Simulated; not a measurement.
All numbers below come from DFT PBE, scalar-relativistic, plane waves, PAW. Cutoff 420 eV, Γ-centred meshes of about 0.25 Å⁻¹ or finer for metals and 0.3 Å⁻¹ for insulators (2π included), Gaussian smearing. No spin polarisation.

These are static total energies at zero pressure.

Two forms of AlBSb3P2 were relaxed alike.

1.

```xyz
7
Lattice="5.5036 0.0000 0.0000 0.0000 5.3240 0.0000 -1.0013 0.0000 5.7636" Properties=species:S:1:pos:R:3 pbc="T T T"
Al    0.0000    0.1389    0.0000
B     2.7518    2.3992    0.0000
Sb    0.2883    3.6375    4.2485
Sb    2.2512    0.0711    2.8818
Sb    4.2140    3.6375    1.5151
P     3.1716    1.7130    4.6180
P     1.3307    1.7130    1.1455
```

2.

```xyz
7
Lattice="3.3595 0.0000 0.0000 -1.6797 2.9094 0.0000 0.0000 0.0000 15.2023" Properties=species:S:1:pos:R:3 pbc="T T T"
Al    0.0000    0.0000    0.8615
B     0.0000    1.9396    3.9042
Sb    1.6797    0.9698    7.5582
Sb    0.0000    1.9396   13.7590
Sb    0.0000    0.0000   10.8901
P     0.0000    1.9396    5.8866
P     0.0000    0.0000    3.2946
```

Task: Which form is favoured at zero pressure, and by what margin per atom?

Result: Cell 1 is lower, by 29 meV/atom. Cell 1 has space group P2 (No. 3), 24.1 Å³/atom and no gap on its mesh; cell 2 has space group P3m1 (No. 156), 21.2 Å³/atom and no gap. Counting Al, B or Sb atoms around P (for each partner element, those within 1.25 times its shortest distance or 1.15 times the sum of covalent radii, where it is the nearest in units of that sum or under 1.3), cell 1 has P 3 and cell 2 has P 4. Cell 1 holds Sb–Sb units of three or more atoms (shortest 2.97 Å); in cell 2 the shortest Sb–Sb distance is 3.36 Å, near bonding range too. Even the lower one lies +0.17 eV/atom against the reference forms of the elements (uncorrected), so neither is stable at this level. Both come from trial cells of a structure search, whose lowest cell (Amm2, 22.4 Å³/atom) lies 117 meV/atom below the lower of the two.

For metals, differences of a few meV/atom aren't resolved. Weakly bound directions are ill-defined at this level, which has no dispersion term (P3m1), and this can change margins and order among such cells. These runs have no spin–orbit coupling, which can matter for Sb. In P2, P3m1 an odd number of electrons in the primitive cell allows no gap without spin; a larger cell or a magnetic state could open one. With atoms moved at random, cell 1 came back. Cell 2 had no clear such test and can be a saddle point. Some candidate types were left out of the draw beforehand, so a known form may be missing.

Timing: 3 of the runs behind this (PBE cell relaxation; inputs of 7 atoms) took 4.2 to 12 min of wall time each, on 1 to 4 threads of Intel Xeon Platinum 8488C (Sapphire Rapids). Launch command of the longest: `dft run input.yaml --threads 1 --pin off --max-ram 2560MiB --backend cpu --events-out ev --progress --plain --runs-dir out`. The hosts were shared with other jobs. The program was a development build.
